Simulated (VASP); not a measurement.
Here is a VASP 6.6.1 calculation.

INCAR

```
SYSTEM = GaAs
ALGO = Normal
DIPOL = 0.5 0.5 0.500
EDIFF = 1E-7
ENCUT = 520
GGA = PS
IDIPOL = 3
ISIF = 2
ISMEAR = 0
KPAR = 4
LASPH = .True.
LCHARG = .True.
LDIPOL = .True.
LREAL = .False.
LVACPOTAV = .True.
LVHAR = .True.
LWAVE = .False.
NELM = 80
PREC = Accurate
SIGMA = 0.05
```

The input KPOINTS:

```
k-points
0
Gamma
  8 6 1
  0 0 0
```

The input POSCAR:

```
GaAs                                    
1.0
    4.0044022200      0.0000000000      0.0000000000
    0.0000000000      5.6630800000      0.0000000000
    0.0000000000      0.0000000000     30.3049639600
  Ga              As            
     6     6
Direct
     0.0000000000000000    0.0567824834213318    0.3499346085757543
     0.5000000000000000    0.4788965535778922    0.3973967525945759
     0.0000000000000000    0.9834783090590595    0.4683746467370871
     0.5000000000000000    0.4834783090590595    0.5316253532629129
     0.0000000000000000    0.9788965535778925    0.6026032474054238
     0.5000000000000000    0.5567824834213317    0.6500653914242458
     0.5000000000000000    0.2648281758859616    0.3262942910177868
     0.0000000000000000    0.7304745526170896    0.4017749894897771
     0.5000000000000000    0.2355399254386654    0.4653888128916113
     0.0000000000000000    0.7355399254386654    0.5346111871083887
     0.5000000000000000    0.2304745526170896    0.5982250105102230
     0.0000000000000000    0.7648281758859615    0.6737057089822130
```

Potentials or basis: VASP PAW PBE potentials, release 64 (Ga_d, As).

Command:

```sh
$ cat potpaw_PBE.64/Ga_d/POTCAR potpaw_PBE.64/As/POTCAR > POTCAR
$ mpirun -np 4 vasp_std > vasp.out
```

Predict the ionisation potential of the upper face.

4.91 eV.

Predict the largest force.

0.017 eV/Å.

Estimate the band gap on the k mesh.

0.83 eV, indirect (least direct gap 1.00 eV).

Forces in eV/Å, atoms in the order of the input:
```
Ga   0.000 -0.004  0.011
Ga   0.000  0.009  0.000
Ga   0.000  0.002  0.001
Ga   0.000  0.002 -0.001
Ga   0.000  0.009  0.000
Ga   0.000 -0.004 -0.011
As   0.000 -0.008  0.015
As   0.000  0.000 -0.001
As   0.000  0.000  0.013
As   0.000  0.000 -0.013
As   0.000  0.000  0.001
As   0.000 -0.008 -0.015
```

Caveat: the PAW data sets were made with another functional, which shifts forces and pressure a little. PBEsol gaps usually lie below the measured ones, often by a third to a half.

The VASP run behind this took 5.5 min (wall time) on 4 MPI ranks of AMD EPYC 9R45 (Zen 5). The host was shared, so the time is rough.
